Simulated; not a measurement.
## LaSi$_{2}$Ni$_{2}$, a known structure type with other elements, at an estimated volume

```
CELL_PARAMETERS angstrom
0.00000 4.08651 0.00000
4.08651 0.00000 0.00000
2.04326 2.04326 -4.89511
ATOMIC_POSITIONS crystal
Ni 0.75000 0.25000 0.50000
Ni 0.25000 0.75000 0.50000
Si 0.37500 0.37500 0.25000
Si 0.62500 0.62500 0.75000
La 0.00000 0.00000 0.00000
```

The numbers come from plane-wave PAW DFT: PBE, no spin polarisation, 420 eV, 9×9×9 Γ-centred k points, fermi-dirac occupations (width 0.0558 eV). Nothing was relaxed.

(1) What is the formation energy?

(2) Metal or insulator?

(3) What does the stress say?

(4) Which atom feels the largest force, and which way?

(5) How is the charge shared?

Origin: a known structure type with other elements, at an estimated volume, so it need not be a known compound. Caveats: no spin polarisation, so a magnetic state may lie lower; f levels without a U or exact exchange are poorly placed.

## Answers

(1) -0.77 eV an atom against the elements' usual phases (free molecules for gases, crystals otherwise, with no correction for O₂ or N₂), so it is bound against them; other compounds may still compete. Relaxing would lower it.

(2) It is a metal, with about 4.4 states/eV a cell as the mean within 0.25 eV of the Fermi level, mostly Ni d (52 %), Si p (21 %) and La d (18 %).

(3) The pressure is 0.0 GPa (compression positive), so with the atoms held at these fractions the cell is close to zero pressure. The principal stresses -1.0, 0.5, 0.5 GPa differ, so its shape would change too.

(4) The largest is on Si4 (and as large on other atoms): 0.79 eV/Å, components (0.00, 0.00, 0.79). It makes 59° with the line to a nearest neighbour, Ni1 at 2.38 Å.

(5) Bader charges in e: La +1.42, Si -0.31, Ni -0.40. In the mean La gives up most and Ni takes most.

The run behind this (5 atoms in its input) needed 56 s of wall time on one thread (processor not recorded). The program was a development build.
